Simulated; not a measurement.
An input:

```yaml
crystal:
  lattice:
    - [3.3243550648, 0.0, 0.0]
    - [0.0, 3.3243550648, 0.0]
    - [0.0, 0.0, 3.3243550648]
  atoms:
    - { symbol: "Y", position: [0.0, 0.0, 0.0] }
hamiltonian:
  xc: rpbe
  pseudopotentials:
    kind: paw
    paw:
      "Y": "pseudopotentials/Y.paw"
basis:
  ecutwfc: 420
  fft_grid_basis: typed
kpoints:
  mp_grid: { grid: [16, 16, 16], shift: [0, 0, 0] }
magnetization:
  spin_polarized: false
scf:
  occupations: { method: fermi_dirac, width: 0.1 }
```

Terminal output

```
Engine: dft, x86_64-unknown-linux-gnu
Pseudopotentials: kind: paw
Pseudopotential: Y, paw, valence charge 11, recommended cutoff 420 eV (normal) 
Functional definition: RPBE
  parameter kappa = 0.804
  parameter beta = 0.06672455060314922
  exchange = rpbe_x(kappa = kappa, mu = beta*pi^2/3)
  correlation = pbe_c(beta = beta)
Crystal: 1 atoms, lattice volume = 36.739 Å³
Basis set: ecut = 420 eV, 739 PW (Γ)
Bands: 10, of which v1, the nominal top of the filled ones, is band 6 counted from 1 (5 counted from 0)
Symmetry: 48 space group operations
Space group: Pm-3m (ITA 221), of the structure as read, at distance tolerance 3.3e-5 Å
k-points: 165 of 4096
Non-local potential: Y, projectors of the file, l = 0: 3, l = 1: 2, l = 2: 2, l = 3: 1
PAW form: soft (Blöchl's): semilocal exchange-correlation on the pseudo side does not see the compensation charge
PAW frozen core: Y, regenerated for the run's functional, and the local potential with it (the file was generated under x = pbe(κ = 0.804, μ = 0.2195149727645171), c = pbe(β = 0.06672455060314922))
PAW one-centre angular grid: Y, 590 points (default); XC on 64 Gauss nodes
Initial density: superposition of atomic densities (neutral atoms: chi_scale 0, normalization atom), corrected by the library's trained network
Initial wavefunctions: pseudopotential atomic-orbital guess
Functional: x = rpbe, c = pbe(β = 0.06672455060314922)
SCF iter   1: F=—  HF=-3854.703651 eV  |F-HF|=—  |Δ(HF+E_count)|=         —  Δρ=4.64e-3  dr2=7.23e-3  ethr=1.77e-3  ⟨swp⟩=5.1  Hψ=9422  notcnv=0
SCF iter   2: F=—  HF=-3854.703608 eV  |F-HF|=—  |Δ(HF+E_count)|=   4.33e-5  Δρ=2.90e-3  dr2=3.18e-3  ethr=6.58e-5  ⟨swp⟩=1.0  Hψ=2970  notcnv=0
SCF iter   3: F=—  HF=-3854.703596 eV  |F-HF|=—  |Δ(HF+E_count)|=   1.21e-5  Δρ=4.52e-4  dr2=5.13e-5  ethr=2.89e-5  ⟨swp⟩=2.1  Hψ=1985  notcnv=0
SCF iter   4: F=—  HF=-3854.703589 eV  |F-HF|=—  |Δ(HF+E_count)|=   6.86e-6  Δρ=1.15e-4  dr2=6.68e-6  ethr=4.66e-7  ⟨swp⟩=2.0  Hψ=2554  notcnv=0
SCF iter   5: F=—  HF=-3854.703588 eV  |F-HF|=—  |Δ(HF+E_count)|=   1.00e-6  Δρ=5.79e-5  dr2=1.73e-6  ethr=6.08e-8  ⟨swp⟩=1.2  Hψ=1743  notcnv=0
SCF iter   6: F=—  HF=-3854.703587 eV  |F-HF|=—  |Δ(HF+E_count)|=   4.96e-7  Δρ=1.78e-5  dr2=1.28e-7  ethr=1.57e-8  ⟨swp⟩=2.7  Hψ=2465  notcnv=0
SCF iter   7: F=-3854.703587 eV  HF=-3854.703587 eV  |F-HF|=1.74e-9  |Δ(HF+E_count)|=   4.08e-8  Δρ=2.21e-6  dr2=2.38e-9  ethr=9.09e-10  ⟨swp⟩=2.0  Hψ=3245  notcnv=0
SCF 1 converged in 7 iterations: F = -3854.703587 eV  dr2 = 2.38e-9
SCF converged after 7 iterations
Free energy (F): -3854.703587 eV
Harris-Foulkes:  -3854.703587 eV  (|F-HF|=1.74e-9)
Internal energy: -3854.619599 eV  (E = F + TS)
E sigma→0 (E₀):  -3854.661593 eV
Entropy (-TS):   -0.083988 eV (-83.988 meV/atom)
Fermi energy:    8.236134 eV
--- Per-component energies (eV) ---
  E_band       = -137.564014
  E_kinetic    = 304.217510
  E_local      = -679.650167  (includes V_loc(G=0)·N_el)
  E_nonlocal   = 49.631599
  E_hartree    = 219.276651
  E_xc         = -172.775857
  E_vxc        = -197.782843  (∫ρ·V_xc dr)
  E_paw        = -2831.706901  (= ΣΔE_a)
  E_vpaw       = -52.532081  (= ΣTr[D̂ρ^β])
  E_aug_tail   = 0.000003  (compensation charges beyond the density's cutoff)
  E_ewald      = -743.540524
  E_core_change = -0.071913  (= ΣΔE_core)
  E_smearing   = -0.083988  (= −TS)
  E_closure    = 0.000000  (closes the sum)
  Σ components = -3854.703587   (vs F -3854.703587, Δ=0.00e0)
```

Launched by

```sh
dft run input.yaml --threads 2 --pin off --max-ram 5120MiB --backend cpu --events-out ev --progress --plain --runs-dir out
```

On 2 threads of Intel(R) Xeon(R) Platinum 8375C CPU @ 2.90GHz (Ice Lake) (shared host) this took about 1.2 s of wall time and 2.1 s of CPU time.
